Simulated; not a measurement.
The calculation used DFT PBE, scalar-relativistic, plane waves, PAW. All cells share a 420 eV cutoff and Γ-centred k meshes spaced about 0.3 Å⁻¹ or finer (0.25 for metals, 2π included). No spin polarisation.

These are static total energies at zero pressure.

Two relaxed structures of BaYb₂NbRh₃:

A.

```
Ba Yb Nb Rh
1.0
     3.66669    0.00000    0.00000
     0.00000    3.66669    0.00000
     0.00000    0.00000   12.14552
Ba Yb Nb Rh
1 2 1 3
Direct
  0.00000 0.00000 0.50000
  0.50000 0.50000 0.75325
  0.50000 0.50000 0.24675
  0.50000 0.50000 0.00000
  0.00000 0.00000 0.11146
  0.00000 0.00000 0.88854
  0.50000 0.50000 0.50000
```

B.

```
Ba Yb Nb Rh
1.0
     4.23539    0.00000    0.00000
     0.00000    4.23539    0.00000
     0.00000    0.00000    9.96224
Ba Yb Nb Rh
1 2 1 3
Direct
  0.00000 0.00000 0.00972
  0.50000 0.00000 0.38733
  0.00000 0.50000 0.38733
  0.00000 0.00000 0.62854
  0.50000 0.50000 0.59195
  0.50000 0.00000 0.77314
  0.00000 0.50000 0.77314
```

Problem. Which is lower in energy, and by how much?

Solution. B is lower, by 95 meV/atom. A has space group P4/mmm (No. 123), 23.3 Å³/atom and no gap on its mesh; B has space group P4mm (No. 99), 25.5 Å³/atom and no gap. Counting all near atoms (those within 1.25 times the shortest distance at each site; a plus sign parts nearer from farther groups; a slash parts the counts of unlike sites), A has Ba 4, Yb 6+4, Nb 10, Rh 4+2/9 and B has Ba 4+1, Yb 8, Nb 4+4, Rh 10/12. The lower one is the more open, so pressure narrows the difference. Both come from trial cells of a structure search.

The 4f shell of Yb is treated without a Hubbard U. With atoms moved at random, B came back. A had no clear such test and can be a saddle point.

Time and hardware: of two of the runs behind this (PBE cell relaxation; inputs of 7 atoms), the shorter took 2.8 min of wall time and the longer 8.1 min, on one thread of Arm Neoverse V2. Launch command: `dft run input.yaml --threads 1 --pin off --max-ram 2560MiB --backend cpu --events-out ev --progress --plain --runs-dir out`. The hosts were shared, so the times are rough. The program was a development build.
